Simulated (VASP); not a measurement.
Here is a VASP 6.6.1 calculation.

INCAR

```
SYSTEM = Al2O3
  ALGO = Fast
  EDIFF = 1E-6
  ENCUT = 520
  GGA = PE
  ISIF = 2
  ISMEAR = 0
  LASPH = .True.
  LCHARG = .True.
  LELF = .True.
  LREAL = .False.
  LVHAR = .True.
  LWAVE = .False.
  NBANDS = 20
  NELM = 80
  PREC = Accurate
  SIGMA = 0.1
```

KPOINTS

```
k-points
0
Gamma
  6 6 8
  0 0 0
```

File POSCAR:

```
Al2O3
1.0
    4.7452861300      0.0000000000      0.0000000000
   -2.3726430600      4.1095383300      0.0000000000
    0.0000000000      0.0000000000      2.4760987800
Al O
2 3
Direct
    0.3333333300      0.6666666700      0.5000000000
    0.6666666700      0.3333333300      0.5000000000
    0.5000000000      0.5000000000      0.0000000000
    0.0000000000      0.5000000000      0.0000000000
    0.5000000000      0.0000000000      0.0000000000
```

Potentials or basis: VASP PAW PBE potentials, release 64 (Al, O).

Run with:

```bash
$ cat potpaw_PBE.64/Al/POTCAR potpaw_PBE.64/O/POTCAR > POTCAR
$ mpirun -np 1 vasp_std > vasp.out
```

(1) Estimate the band gap on the k mesh.

(2) Estimate the pressure.

Answers

(1) 3.51 eV, indirect (least direct gap 4.17 eV).

(2) 32.4 GPa.

Caveat: the pressure on the cell as given is tens of GPa.

Run time: the PBE single point behind this (5 atoms in its input) needed 15 s (wall time) on one MPI rank of Intel Xeon 6975P-C (Granite Rapids). The host was shared with other jobs, which can slow a run.
